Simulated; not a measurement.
Ti₂GeS₃: competing structures

Method: DFT PBE, scalar-relativistic, plane waves, PAW. Settings: cutoff 420 eV, Γ-centred meshes spaced at most about 0.3 Å⁻¹, and about 0.25 Å⁻¹ or finer for metals (2π included), Gaussian smearing. No spin polarisation.

Energies over the elements count from the elements' standard structures at the same level, with no fitted energy shifts.

Temperature and zero-point effects are left out. Only the structures computed here compete, so a lower one can exist. Weakly bound directions are ill-defined at this level, which has no dispersion term (P6_3/mmc at 17.0 Å³/atom, P-3m1), and this can change margins and order among such cells. The reference form of S is held partly by dispersion forces, which this level lacks.

Invented guesses were relaxed alike, and ends that match in structure were merged. ΔE counts from the first row. Coordination counts Ge or S atoms around Ti (for each partner element, those within 1.25 times its shortest distance or 1.15 times the sum of covalent radii, where it is the nearest in units of that sum or under 1.3; a plus sign parts groups by distance over the sum of covalent radii). The ends were matched against large subsets of the Crystallography Open Database and the Materials Project, so a missing match doesn't prove that a structure is unreported.

```csv
#,reached from,type and space group,atoms,Å³/atom,coordination,ΔE (meV/atom),gap on mesh (eV),in databases
1,"a relaxed cell, shaken at random and relaxed again",P6_3/mmc (No. 194),12,18.1,Ti 6,0,0.00,no match
2,a cell proposed by chemical analogy,P-6m2 (No. 187),6,16.6,Ti 6+1,36,0.00,no match
3,a cell proposed by chemical analogy,P6_3/mmc (No. 194),12,17.0,Ti 6,63,0.00,no match
4,a cell proposed by chemical analogy,P-3m1 (No. 164),6,18.0,Ti 6,137,0.00,no match
```

The lowest: Space group P6_3/mmc (No. 194), hexagonal, a = 3.308 Å, c = 22.898 Å. Ti has 6 S at 2.40–2.50 Å; Ge is surrounded by 2 S at 2.65 Å and 6 Ge at 3.31 Å; S on a site of symmetry -6m2 has 6 Ti at 2.50 Å; S on a site of symmetry 3m is surrounded by 3 Ti at 2.40 Å and 1 Ge at 2.65 Å. Its energy over the elements is −1.05 eV/atom. A negative formation energy is needed for stability but isn't enough: competing phases decide. An observed structure of this formula, if there is one, may be missing.

```cif
data_structure
_symmetry_space_group_name_H-M 'P6_3/mmc'
_symmetry_Int_Tables_number 194
_cell_length_a 3.3077
_cell_length_b 3.3077
_cell_length_c 22.8977
_cell_angle_alpha 90.000
_cell_angle_beta 90.000
_cell_angle_gamma 120.000
_cell_volume 216.96
loop_
_atom_site_label
_atom_site_type_symbol
_atom_site_symmetry_multiplicity
_atom_site_Wyckoff_symbol
_atom_site_fract_x
_atom_site_fract_y
_atom_site_fract_z
_atom_site_occupancy
Ti1 Ti 4 f 0.66667 0.33333 0.67929 1
Ge1 Ge 2 a 0.00000 0.00000 0.00000 1
S1 S 2 d 0.33333 0.66667 0.75000 1
S2 S 4 e 0.00000 0.00000 0.88441 1
```

The second: Space group P-6m2 (No. 187), hexagonal, a = 3.323 Å, c = 10.400 Å. Ti is surrounded by 6 S at 2.44–2.52 Å, 7 Ti at 3.26–3.32 Å and 1 Ge at 3.57 Å; Ge has 6 S at 2.82 Å, 6 Ge at 3.32 Å and 2 Ti at 3.57 Å; around S on a site of symmetry 3m lie 3 Ti at 2.44 Å and 3 Ge at 2.82 Å; S on a site of symmetry -6m2 has 6 Ti at 2.52 Å. Counting Ge or S atoms around Ti, the first has Ti 6 and the second has Ti 6+1. Cells relaxed within their symmetry can be saddle points. Some types were kept out of the candidates beforehand, so the set may lack a known form.
